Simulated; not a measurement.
## What a trial cell of Sc2F3 relaxes into

The calculation used an electronic-structure code, DFT PBE, scalar-relativistic, plane waves, PAW.

The start puts Sc2F3 on the sites of a reported Ni3S2 cell (R32, No. 155), with Sc in place of S, F in place of Ni, at a guessed volume.

Input of the last, converged step (default PAW datasets):

```yaml
crystal:
  lattice:
    - [2.8480755152, 1.6443371654, 2.3584591986]
    - [-2.8480755152, 1.6443371654, 2.3584591986]
    - [0.0, -3.2886743306, 2.3584591986]
  atoms:
    - { symbol: Sc, position: [0.2521, 0.2521, 0.2521] }
    - { symbol: Sc, position: [0.7479, 0.7479, 0.7479] }
    - { symbol: F, position: [0.5, 0.2449, 0.7551] }
    - { symbol: F, position: [0.7551, 0.5, 0.2449] }
    - { symbol: F, position: [0.2449, 0.7551, 0.5] }
basis:
  ecutwfc: 420
kpoints:
  mp_grid: { grid: [12, 12, 12] }
hamiltonian:
  xc: pbe
scf:
  occupations: { method: gaussian, width: 0.1 }
output:
  forces: true
  stress: true
  eigenvalues: true
relax:
  adjacent_minimum: "off"
  f_tol: 0.01
  max_steps: 80
  cell: { stress_tol: 0.05 }
```

Launched as:

```bash
dft run input.yaml --threads 1 --pin off --max-ram 2560MiB --backend cpu --events-out ev --progress --plain --runs-dir out
```

It took 6.7 min on 1 thread of Arm Neoverse V1, with other jobs on the host, peak memory 0.59 GiB.

End of the output:

```
SCF converged after 6 iterations
Free energy (F): -6701.629450 eV
Harris-Foulkes:  -6701.629450 eV  (|F-HF|=3.64e-12)
Internal energy: -6701.597525 eV  (E = F + TS)
E sigma→0 (E₀):  -6701.613488 eV
Entropy (-TS):   -0.031925 eV (-6.385 meV/atom)
Fermi energy:    10.615223 eV
--- Per-component energies (eV) ---
  E_band       = -407.459946
  E_kinetic    = 1144.595661
  E_local      = -3357.237072  (includes V_loc(G=0)·N_el)
  E_nonlocal   = 385.716629
  E_hartree    = 1208.051267
  E_xc         = -449.047638
  E_vxc        = -566.556203  (∫ρ·V_xc dr)
  E_paw        = -2512.442592  (= ΣΔE_a)
  E_vpaw       = -430.087721  (= ΣTr[D̂ρ^β])
  E_aug_tail   = 0.006227  (compensation charges beyond the density's cutoff)
  E_ewald      = -3121.240006
  E_smearing   = -0.031925  (= −TS)
  E_closure    = 0.000000  (closes the sum)
  Σ components = -6701.629450   (vs F -6701.629450, Δ=0.00e0)
--- Forces (eV/Å), atoms counted from 1 ---
  atom   1  Sc     0.00000000     0.00000000     0.00106320
  atom   2  Sc     0.00000000     0.00000000    -0.00106320
  atom   3  F      0.00010109    -0.00017509     0.00000000
  atom   4  F      0.00010109     0.00017509     0.00000000
  atom   5  F     -0.00020218     0.00000000     0.00000000
  max |Σ_I F_I| component: 3.90e-17 eV/Å
--- Stress (GPa, compression-positive) ---
        0.029660       0.000000       0.000000
        0.000000       0.029660       0.000000
        0.000000       0.000000       0.029210
  P = ⅓ Tr σ = 0.0295 GPa (0.295 kbar)
--- Relaxed structure (8 steps of the walk, 7 accepted, 2 SCFs on fresh bases) ---
  F+E_penalty+E_count = -6701.62944990 eV   max|allowed force component| = 1.063e-3 eV/Å   (the final SCF, on the basis selected at the relaxed cell)
  cell:  # Å, volume = 68.2521 Å³
    - [2.875029, 1.659899, 2.383641]
    - [-2.875029, 1.659899, 2.383641]
    - [0.000000, -3.319797, 2.383641]
  atoms:
    - { symbol: Sc, position: [0.260311, 0.260311, 0.260311] }
    - { symbol: Sc, position: [0.739689, 0.739689, 0.739689] }
    - { symbol: F, position: [0.500000, 0.242286, 0.757714] }
    - { symbol: F, position: [0.757714, 0.500000, 0.242286] }
    - { symbol: F, position: [0.242286, 0.757714, 0.500000] }
```

Total energies depend on the potentials used, so only differences within one code and one set of settings carry meaning.

The result has space group R32 (No. 155). Sc has 6 F at 2.27 Å; F has 4 Sc at 2.27 Å and 4 F at 2.50–2.57 Å.

Against the elements it lies at -2.64 eV/atom. Energies over the elements count from the elements' standard structures at the same level (F₂ as a molecule), with no empirical corrections.

For metals, differences of a few meV/atom aren't resolved.

Symmetry constrained the relaxation, so the result can be a saddle point.